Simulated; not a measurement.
# What HfO2 (model cell, started as fluorite) distorts into

Wanted: the energy along a soft mode of HfO2 (model cell, started as fluorite) and the structure at the end.

Program: an electronic-structure code. Level of theory: DFT PBEsol, scalar-relativistic, plane waves, PAW; PAW set soft_1. Results are calculated unless marked as measured.

## Step 1: Set-up

The structure is cubic, space group Fm-3m (No. 225). The conventional cell has a = 5.044 Å, b = 5.044 Å, c = 5.044 Å, α = 90.00°, β = 90.00°, γ = 90.00°. Hf has 8 O at 2.18 Å nearest. Nearest to O lie 4 Hf at 2.18 Å. Farther neighbours and most contacts between anions are not listed.

As a file:

```cif
data_structure
_symmetry_space_group_name_H-M 'P 1'
_symmetry_Int_Tables_number 1
_cell_length_a 3.5670
_cell_length_b 3.5670
_cell_length_c 3.5670
_cell_angle_alpha 60.000
_cell_angle_beta 60.000
_cell_angle_gamma 60.000
_cell_volume 32.09
loop_
_atom_site_label
_atom_site_type_symbol
_atom_site_fract_x
_atom_site_fract_y
_atom_site_fract_z
_atom_site_occupancy
Hf1 Hf 0.00000 0.00000 0.00000 1
O2 O 0.25000 0.25000 0.25000 1
O3 O 0.75000 0.75000 0.75000 1
```

## Step 2: The dispersion

The cell comes from relaxations at this level that are not shown. Stability and thermal properties need the whole zone. Linear response on a 4×4×4 q mesh gives force constants as far as a supercell of that size would, and the tensors from the zone-centre run are typed in so that the long-range dipole term is interpolated apart.

input.yaml

```yaml
crystal:
  lattice:
    - [0.0, 2.5222483991, 2.5222483991]
    - [2.5222483991, 0.0, 2.5222483991]
    - [2.5222483991, 2.5222483991, 0.0]
  atoms:
    - { symbol: Hf, position: [0.0, 0.0, 0.0] }
    - { symbol: O, position: [0.25, 0.25, 0.25] }
    - { symbol: O, position: [0.75, 0.75, 0.75] }
kpoints:
  mp_grid: { grid: [8, 8, 8] }
hamiltonian:
  xc: pbesol
  pseudopotentials: { kind: paw, paw: { folder: soft_1 }, xc_functional: pbe }
scf:
  occupations: { method: fixed }
output:
  eigenvalues: true
phonons:
  method: dfpt
  qmesh: [4, 4, 4]
  temperatures: { t_max: 1000, t_step: 50 }
  qpath:
    path:
      - [[0.0, 0.0, 0.0], [0.5, 0.0, 0.5], [0.625, 0.25, 0.625]]
      - [[0.375, 0.375, 0.75], [0.0, 0.0, 0.0], [0.5, 0.5, 0.5], [0.5, 0.25, 0.75], [0.5, 0.0, 0.5]]
    npoints: 10
  non_analytic_term:
    high_frequency_dielectric_tensor: [[5.3795, 0.0, 0.0], [0.0, 5.3795, 0.0], [0.0, 0.0, 5.3795]]
    born_effective_charges:
      - { species: Hf, tensor: [[5.5632, 0.0, 0.0], [0.0, 5.5632, 0.0], [0.0, 0.0, 5.5632]] }
      - { species: O, tensor: [[-2.7816, 0.0, 0.0], [0.0, -2.7816, 0.0], [0.0, 0.0, -2.7816]] }
      - { species: O, tensor: [[-2.7816, 0.0, 0.0], [0.0, -2.7816, 0.0], [0.0, 0.0, -2.7816]] }
    source: "zone-centre run at this cell"
```

Launch:

```bash
> dft run input.yaml --threads 8 --pin off --max-ram 16384MiB --backend cpu --events-out ev --progress --plain --runs-dir out
```

Numbers of over 12 decimals in the logs are rounded to 6 here.

Output:

```text
Warning: phonons: the dynamical matrix that this run interpolates holds no multipole term above the dipole-dipole one, and a site of this crystal is no centre of inversion, so its interpolated transverse optical and acoustic branches and sound speeds can stay off near Gamma, and the density of states and the thermodynamics with them. What a run solves at a wave vector of phonons.qpoints, Gamma apart, where the deck admits one, is free of this, and under fd what a larger phonons.supercell samples
Engine: dft, aarch64-unknown-linux-gnu
Pseudopotentials: kind: paw
Pseudopotential: Hf, paw, valence charge 26, recommended cutoff 420 eV (normal), soft_1/Hf.paw
Pseudopotential: O, paw, valence charge 6, recommended cutoff 420 eV (normal), soft_1/O.paw
Functional definition: PBEsol
  exchange = pbesol_x
  correlation = pbesol_c
Crystal: 3 atoms, lattice volume = 32.092 Å³
Basis set: ecut = 420 eV, 609 PW (Γ), exchange–correlation on 48×48×48 points (8 copies of the dense FFT grid, shifted against one another)
Bands: 23, of which v1, the nominal top of the filled ones, is band 19 counted from 1 (18 counted from 0)
Symmetry: 48 space group operations
k-points: 29 of 512
Non-local potential: Hf, projectors of the file, l = 0: 3, l = 1: 2, l = 2: 2, l = 3: 3
Non-local potential: O, projectors of the file, l = 0: 2, l = 1: 2, l = 2: 1
PAW form: soft (Blöchl's): semilocal exchange-correlation on the pseudo side does not see the compensation charge
PAW frozen core: Hf, regenerated for the run's functional, and the local potential with it (the file was generated under x = pbe(κ = 0.804, μ = 0.219515), c = pbe(β = 0.066725))
PAW frozen core: O, regenerated for the run's functional, and the local potential with it (the file was generated under x = pbe(κ = 0.804, μ = 0.219515), c = pbe(β = 0.066725))
PAW one-centre angular grid: Hf, 590 points (default); XC on 64 Gauss nodes
PAW one-centre angular grid: O, 110 points (default); XC on 64 Gauss nodes
Initial density: superposition of atomic densities (chi_scale 0.1, normalization cell, long waves kept (reshape's long-wave potential 0.00 eV rms))
Initial wavefunctions: pseudopotential atomic-orbital guess
Functional: x = pbesol(κ = 0.804, μ = 0.123457), c = pbesol(β = 0.046)
SCF iter   1: F=—  HF=-16726.434862 eV  |F-HF|=—  |Δ(HF+E_count)|=         —  Δρ=9.04e-2  dr2=1.92e0  ethr=3.10e-3  ⟨swp⟩=4.2  Hψ=2195  notcnv=0  defer=56
preconditioner: auto → none  [insulator: Δε(μ)=3.042 eV  Ē_g=19.280 eV  n_scr=14 (ndim 8)  ℏωp=39.3 eV  f_vac=0.001  ε∞_Penn≈5.2]
SCF iter   2: F=—  HF=-16725.940856 eV  |F-HF|=—  |Δ(HF+E_count)|=   4.94e-1  Δρ=3.78e-2  dr2=4.01e-1  ethr=3.10e-3  ⟨swp⟩=2.2  Hψ=1563  notcnv=0  defer=48
SCF iter   3: F=—  HF=-16725.863016 eV  |F-HF|=—  |Δ(HF+E_count)|=   7.78e-2  Δρ=2.62e-2  dr2=1.15e-1  ethr=1.06e-3  ⟨swp⟩=2.0  Hψ=1159  notcnv=0  defer=58
SCF iter   4: F=—  HF=-16725.847045 eV  |F-HF|=—  |Δ(HF+E_count)|=   1.60e-2  Δρ=6.16e-3  dr2=4.86e-3  ethr=3.03e-4  ⟨swp⟩=2.4  Hψ=1136  notcnv=0  defer=58
SCF iter   5: F=—  HF=-16725.850487 eV  |F-HF|=—  |Δ(HF+E_count)|=   3.44e-3  Δρ=2.75e-3  dr2=8.73e-4  ethr=1.28e-5  ⟨swp⟩=2.0  Hψ=1341  notcnv=0  defer=58
SCF iter   6: F=—  HF=-16725.850661 eV  |F-HF|=—  |Δ(HF+E_count)|=   1.74e-4  Δρ=3.00e-4  dr2=1.02e-5  ethr=2.30e-6  ⟨swp⟩=2.0  Hψ=1102  notcnv=0  defer=57
SCF iter   7: F=—  HF=-16725.850657 eV  |F-HF|=—  |Δ(HF+E_count)|=   3.71e-6  Δρ=3.05e-5  dr2=2.50e-7  ethr=2.69e-8  ⟨swp⟩=2.6  Hψ=1189  notcnv=0
SCF iter   8: F=—  HF=-16725.850659 eV  |F-HF|=—  |Δ(HF+E_count)|=   1.24e-6  Δρ=2.96e-6  dr2=9.11e-10  ethr=6.58e-10  ⟨swp⟩=2.2  Hψ=1205  notcnv=0
SCF iter   9: F=—  HF=-16725.850659 eV  |F-HF|=—  |Δ(HF+E_count)|=   1.75e-9  Δρ=7.65e-7  dr2=1.25e-10  ethr=2.40e-12  ⟨swp⟩=2.6  Hψ=1339  notcnv=0
SCF iter  10: F=-16725.850659 eV  HF=-16725.850659 eV  |F-HF|=7.28e-12  |Δ(HF+E_count)|=  2.18e-11  Δρ=4.09e-8  dr2=3.27e-13  ethr=1.00e-12  ⟨swp⟩=6.9  Hψ=4415  notcnv=0
SCF 1 converged in 10 iterations: F = -16725.850659 eV  dr2 = 3.27e-13
  greatest PAW one-centre occupation: 0.999 electrons in one spin orbital (limit 2), on the Hf atom at site 0 (counted from 0), in its partial waves of l = 3
NSCF: frozen V_eff on 29 k-points
NSCF: frozen V_eff on 59 k-points
DFPT response loops at q = (0, 0, 0) (fractional): preconditioner auto → none (the input reference at scf.mixing.eps_inf says where Resta's filter doesn't serve); β = 0.50; Broyden in place of MSR1
NSCF: frozen V_eff on 576 k-points
DFPT response loops at q = (0, 0, 0.25) (fractional): mixed as the last ones told, above
NSCF: frozen V_eff on 300 k-points
DFPT response loops at q = (0, 0, -0.5) (fractional): preconditioner auto → Resta (q_TF=auto, 2.806 Å⁻¹)  ε∞=4.0 (no band partly filled); β = 1.00, the filter's whole step (`scf.mixing.beta` (0.50) is not read by the response loops at its default; to damp them type it under 1.00, their step now; it binds the ground state too); Broyden in place of MSR1
NSCF: frozen V_eff on 328 k-points
DFPT response loops at q = (0, 0.25, 0.25) (fractional): preconditioner auto → none (the input reference at scf.mixing.eps_inf says where Resta's filter doesn't serve); β = 0.50; Broyden in place of MSR1
NSCF: frozen V_eff on 1024 k-points
DFPT response loops at q = (0, 0.25, -0.5) (fractional): preconditioner auto → Resta (q_TF=auto, 2.806 Å⁻¹)  ε∞=4.0 (no band partly filled); β = 1.00, the filter's whole step (`scf.mixing.beta` (0.50) is not read by the response loops at its default; to damp them type it under 1.00, their step now; it binds the ground state too); Broyden in place of MSR1
NSCF: frozen V_eff on 576 k-points
DFPT response loops at q = (0, 0.25, -0.25) (fractional): preconditioner auto → none (the input reference at scf.mixing.eps_inf says where Resta's filter doesn't serve); β = 0.50; Broyden in place of MSR1
NSCF: frozen V_eff on 190 k-points
DFPT response loops at q = (0, -0.5, -0.5) (fractional): preconditioner auto → Resta (q_TF=auto, 2.806 Å⁻¹)  ε∞=4.0 (no band partly filled); β = 1.00, the filter's whole step (`scf.mixing.beta` (0.50) is not read by the response loops at its default; to damp them type it under 1.00, their step now; it binds the ground state too); Broyden in place of MSR1
NSCF: frozen V_eff on 328 k-points
DFPT response loops at q = (0.25, -0.5, -0.25) (fractional): preconditioner auto → none (the input reference at scf.mixing.eps_inf says where Resta's filter doesn't serve); β = 0.50; Broyden in place of MSR1
SCF converged after 10 iterations
Free energy (F): -16725.850659 eV
Harris-Foulkes:  -16725.850659 eV  (|F-HF|=7.28e-12)
Internal energy: -16725.850659 eV  (E = F + TS)
E sigma→0 (E₀):  -16725.850659 eV
Fermi energy:    14.968409 eV
--- Per-component energies (eV) ---
  E_band       = 13.596172
  E_kinetic    = 742.638433
  E_local      = -6935.900388  (includes V_loc(G=0)·N_el)
  E_nonlocal   = 176.432469
  E_hartree    = 3309.379945
  E_xc         = -406.039637
  E_vxc        = -436.287097  (∫ρ·V_xc dr)
  E_paw        = -7892.722107  (= ΣΔE_a)
  E_vpaw       = -152.048868  (= ΣTr[D̂ρ^β])
  E_aug_tail   = 0.001713  (compensation charges beyond the density's cutoff)
  E_ewald      = -5720.962719
  E_core_change = 1.321632  (= ΣΔE_core)
  E_smearing   = -0.000000  (= −TS)
  E_closure    = -0.000000  (closes the sum)
  Σ components = -16725.850659   (vs F -16725.850659, Δ=0.00e0)
--- Band table (eV; the first three rows and the last of 29) ---
  k-point 0: bands = [... 15 lower, 9.4161, 14.3344, 14.3344, 14.3344, 18.7762, 18.7762, 20.6748, 25.5709]
  k-point 1: bands = [... 15 lower, 9.8689, 13.8623, 14.0326, 14.0326, 19.0823, 19.0823, 21.2895, 24.8264]
  k-point 2: bands = [... 15 lower, 10.8978, 12.9269, 13.4937, 13.4937, 19.5350, 19.5350, 21.9329, 24.2586]
  k-point 28: bands = [... 15 lower, 12.3104, 12.3104, 13.4791, 14.7537, 19.7376, 20.1014, 22.1288, 22.1288]
--- Phonons (Γ-DFPT): 2 representative perturbations + reference (Σ response iterations 7) ---
  ASR residual: 1.725e-5 → 0.000e0 eV/Å²; symmetrization residual: 9.843e-8 eV/Å²
  ASR residual per site (eV/Å²): 8.92e-6 1.72e-5 1.72e-5
  Γ frequencies (cm⁻¹): 0.00 0.00 0.00 236.32 236.32 236.32 580.26 580.26 580.26
--- Phonons (arbitrary-q DFPT): 8 irreducible q on the 4×4×4 mesh ---
  q = [0.0000, 0.0000, 0.0000] (star 1, of the zone-centre solve; hermiticity 1.74e-8, symmetrization 1.71e-12): -0.00 0.00 0.00 236.32 236.32 236.32 580.26 580.26 580.26
  q = [0.0000, 0.0000, 0.2500] (star 8, 2 solved perturbations on 288 of 512 k-point pairs; hermiticity 6.64e-8, symmetrization 3.15e-10): 77.05 77.05 146.63 320.27 320.27 537.53 555.53 555.53 605.68
  q = [0.0000, 0.0000, -0.5000] (star 4, 2 solved perturbations on 150 of 512 k-point pairs; hermiticity 2.42e-5, symmetrization 1.21e-5): 88.30 88.30 192.98 403.08 403.08 499.73 515.77 515.77 588.83
  q = [0.0000, 0.2500, 0.2500] (star 6, 4 solved perturbations in 528 linear systems a pass and spin channel, the states on 164 of 512 k-point pairs; hermiticity 1.65e-8, symmetrization 4.27e-9): 75.56 75.56 197.30 251.80 251.80 432.81 574.78 574.78 653.80
  q = [0.0000, 0.2500, -0.5000] (star 24, 4 solved perturbations in 1600 linear systems a pass and spin channel, the states on 512 of 512 k-point pairs; hermiticity 2.71e-8, symmetrization 1.44e-9): 91.97 124.52 190.78 265.17 343.99 350.97 543.04 568.02 655.15
  q = [0.0000, 0.2500, -0.2500] (star 12, 4 solved perturbations in 904 linear systems a pass and spin channel, the states on 288 of 512 k-point pairs; hermiticity 4.46e-6, symmetrization 2.23e-6): 89.29 118.47 190.43 220.60 424.66 455.42 477.95 583.59 629.95
  q = [0.0000, -0.5000, -0.5000] (star 3, 4 solved perturbations in 308 linear systems a pass and spin channel, the states on 95 of 512 k-point pairs; hermiticity 4.68e-8, symmetrization 2.69e-8): -220.62 96.61 96.61 254.59 307.89 307.89 560.54 560.54 691.09
  q = [0.2500, -0.5000, -0.2500] (star 6, 4 solved perturbations in 502 linear systems a pass and spin channel, the states on 164 of 512 k-point pairs; hermiticity 4.03e-6, symmetrization 2.02e-6): -30.91 100.12 185.92 185.92 238.78 464.06 464.06 601.94 664.14
  sum rule: each row above includes the acoustic sum rule's correction from the zone centre's row sums; it moved no ω² by more than (0.54 cm⁻¹)²
  mesh force constants: q→R imaginary residual 5.83e-18; ASR residual 1.725e-5 → 0.000e0 eV/Å²; symmetrization residual 8.882e-15 eV/Å²
  interpolated dispersion: 63 rows × 9 modes
  density of states and harmonic sums: on the 24×24×24 q-mesh, interpolated from the force constants of a 4×4×4 supercell (with the dipole–dipole term of supplied tensors)
  largest difference from the sums on the solved wave vectors: F 2.12e-2 eV, S 2.83e-5 and C_V 7.70e-6 eV/K
  zero-point energy: 0.193382 eV/cell   skipped modes (ω ≤ 0): 54, of them read as no rigid motion or as one in doubt: 51 (1.057e-1 modes/cell left out, lowest -220.62 cm⁻¹)   left out of the sums: 1.18e-2 of the cell's modes: C_V's classical limit lies that fraction below 3 k_B per atom; for a crystal, a wire or a layer, F and S can be off by more, and a phonons.interpolated_qmesh denser along its periods is the remedy for the sampling
```

It took 53 s on 8 threads of Arm Neoverse V2, shared host; peak memory 1.3 GiB; 6.5 min of CPU time.

Reading the cycles: dr2 is the Hartree energy of the density residual (eV), the measure of convergence; HF is the Harris–Foulkes estimate of the energy, which meets the free energy F at convergence.

This step gave:

* gap on the k-mesh: 3.688 eV
* volume per atom: 10.70 Å³
* sum-rule residual before enforcement: 1.72e-5 eV/Å²
* lowest frequency on the path: -220.6 cm⁻¹
* point group: m-3m
* highest frequency on the path or at a solved wavevector: 691.1 cm⁻¹
* highest optical mode at the zone centre (no LO-TO term): 580.3 cm⁻¹
* lowest optical zone-centre mode: 236.3 cm⁻¹
* lowest mode on the q mesh (acoustic modes at Γ apart): -220.6 cm⁻¹

Frequencies (cm⁻¹) solved at each irreducible wavevector; negative means imaginary. Frequencies by wavevector, by row:

```
q in reciprocal lattice units  star  mode 1  mode 2  mode 3  mode 4  mode 5  mode 6  mode 7  mode 8  mode 9
                        0 0 0     1       0       0       0   236.3   236.3   236.3   580.3   580.3   580.3
                     0 0 0.25     8      77      77   146.6   320.3   320.3   537.5   555.5   555.5   605.7
                     0 0 -0.5     4    88.3    88.3     193   403.1   403.1   499.7   515.8   515.8   588.8
                  0 0.25 0.25     6    75.6    75.6   197.3   251.8   251.8   432.8   574.8   574.8   653.8
                  0 0.25 -0.5    24      92   124.5   190.8   265.2     344     351     543     568   655.1
                 0 0.25 -0.25    12    89.3   118.5   190.4   220.6   424.7   455.4   477.9   583.6     630
                  0 -0.5 -0.5     3  -220.6    96.6    96.6   254.6   307.9   307.9   560.5   560.5   691.1
              0.25 -0.5 -0.25     6   -30.9   100.1   185.9   185.9   238.8   464.1   464.1   601.9   664.1
```

Interpolated from a 4×4×4 q mesh, with the LO-TO term (at Γ the limit along the path; where Γ stands inside the path, tables give the limit on arrival). The phonon branches at the labelled points (cm⁻¹):

```
    point  branch 1  branch 2  branch 3  branch 4  branch 5  branch 6  branch 7  branch 8  branch 9
        Γ         0         0         0       236       236       580       580       580       617
  halfway        76        76       197       252       252       433       575       575       654
        X      -221        97        97       255       308       308       560       560       691
  halfway      -192        95       115       241       315       326       554       564       686
        U       -88        92       151       214       329       371       535       572       672
jump to K       -88        92       151       214       329       371       535       572       672
  halfway        87        87       175       241       393       489       521       586       615
        Γ         0         0         0       236       236       580       580       580       617
  halfway        77        77       147       320       320       538       556       556       606
        L        88        88       193       403       403       500       516       516       589
  halfway        91       144       172       298       322       445       495       581       638
        W       -31       100       186       186       239       464       464       602       664
  halfway      -166        98       128       233       282       368       535       579       680
        X      -221        97        97       255       308       308       560       560       691
```

The phonon branches as a text plot (rows in cm⁻¹):

```
    672 |      *************                            *********
    634 |******             ****  *******            ***
    596 |****               ************************* ********
    558 | ** ***************     *****   *****     ***        ***
    520 |   *             **    **          **********      **
    482 |    **             *****               ***   ******
    444 |      *            *  *                   ******* *
    406 |                  * ** *               *****       **
    368 |       *        ** *    *            **   ***        *
    330 |              *****                **       **        *
    292 |        ******           **      **          **      ***
    254 |***************        **********              *********
    216 |       *       ********                        *   **
    178 |    ***           ******            ***************
    140 |   *           *** ***  ***       **        ****   **
    102 |  *    *****************   *     *   *******************
     64 | * ****  **             ****    *****           *
     26 | **                        **  **
    -12 |*                            **
    -50 |                                                 **
    -88 |                 *
   -126 |                *                                  **
   -164 |               *
   -202 |           ****                                      ***
         Γ           X  U|K            Γ         L        W     X
```

Symmetry leaves 8 wavevectors to solve. The lowest mode among them, the acoustic zeros apart, lies at q = (0, -0.5, -0.5) and is imaginary, 220.6i cm⁻¹, so the energy falls along it.

[end of part 1 of 2]

[Logs are printed without paths, hosts, clocks, repeated set-up lines and the standing remarks that a program may print on its own settings, such as how far it seeks lower states.]

[Hosts, paths, dates, database ids (printed as entryN), source tags and the programs' standing remarks are cut or masked in the printed files.]
